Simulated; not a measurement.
Computed with DFT PBE, scalar-relativistic, plane waves, PAW. All cells share a 420 eV cutoff and Γ-centred k meshes spaced about 0.3 Å⁻¹ or finer (0.25 for metals, 2π included). These runs have no spin polarisation.

Temperature and zero-point effects are left out.

Two forms of Tl₃ReTe₄ were relaxed alike.

A.

Space group P4/mmm (No. 123). a = 3.312 Å, b = 3.312 Å, c = 21.141 Å, α = 90.00°, β = 90.00°, γ = 90.00°
```json
{"atom": "Tl", "site": "2h", "symmetry": "4mm", "x": "0.5000", "y": "0.5000", "z": "0.2323"}
{"atom": "Tl", "site": "1d", "symmetry": "4/mmm", "x": "0.5000", "y": "0.5000", "z": "0.5000"}
{"atom": "Re", "site": "1c", "symmetry": "4/mmm", "x": "0.5000", "y": "0.5000", "z": "0.0000"}
{"atom": "Te", "site": "2g", "symmetry": "4mm", "x": "0.0000", "y": "0.0000", "z": "0.9218"}
{"atom": "Te", "site": "2g", "symmetry": "4mm", "x": "0.0000", "y": "0.0000", "z": "0.3650"}
```

B.

Space group P-3m1 (No. 164). a = 4.670 Å, b = 4.670 Å, c = 13.421 Å, α = 90.00°, β = 90.00°, γ = 120.00°
```json
{"atom": "Tl", "site": "1b", "symmetry": "-3m.", "x": "0.0000", "y": "0.0000", "z": "0.5000"}
{"atom": "Tl", "site": "2c", "symmetry": "3m.", "x": "0.0000", "y": "0.0000", "z": "0.2164"}
{"atom": "Re", "site": "1a", "symmetry": "-3m.", "x": "0.0000", "y": "0.0000", "z": "0.0000"}
{"atom": "Te", "site": "2d", "symmetry": "3m.", "x": "0.3333", "y": "0.6667", "z": "0.9398"}
{"atom": "Te", "site": "2d", "symmetry": "3m.", "x": "0.3333", "y": "0.6667", "z": "0.3321"}
```

Task: Which form is favoured at zero pressure, and by what margin per atom?

Result: B is lower, by 64 meV/atom. A has space group P4/mmm (No. 123), 29.0 Å³/atom and no gap on its mesh; B has Tl and Re ordered on nickel arsenide sites, space group P-3m1 (No. 164), 31.7 Å³/atom and no gap. Counting Te atoms around Re and Tl (those within 1.25 times the shortest such distance or 1.15 times the sum of covalent radii; a plus sign parts nearer from farther groups; the shortest distance is added where it is long for a bond; a slash parts the counts of unlike sites), A has Tl 4+4 from 3.7 Å/8 from 3.7 Å, Re 8 and B has Tl 3+3/6 from 3.5 Å, Re 6. The lower one is the more open, so pressure narrows the difference. Even the lower one lies +0.04 eV/atom against the reference forms of the elements (uncorrected), so neither is stable at this level. Both come from trial cells of a structure search, whose lowest cell (I-43m, 36.1 Å³/atom) lies 48 meV/atom below the lower of the two.

No dispersion correction is applied, so the spacing and binding between layers, chains or molecules are poorly described (P4/mmm), and this can change margins and order among such cells. Spin–orbit coupling, which can matter for Re, Te and Tl, is left out. A magnetic state wasn't ruled out in cells without spin, among them P4/mmm. Trial moments fell under 0.15 μB along the way in P-3m1; another start might hold them. Cells relaxed within their symmetry can be saddle points. Some candidate types were left out of the draw beforehand, so a known form may be missing.

Wall times with 8 atoms in the input, where recorded: PBE single point (2 runs), 41 to 54 s each; PBE cell relaxation (3 runs), 5.7 to 7.1 min each. They ran on one thread of Arm Neoverse V1. Launch command: `dft run input.yaml --threads 1 --pin off --max-ram 2560MiB --backend cpu --events-out ev --progress --plain --runs-dir out`. This isn't a like-for-like benchmark. The hosts were shared, so the times are rough. The program was a development build.
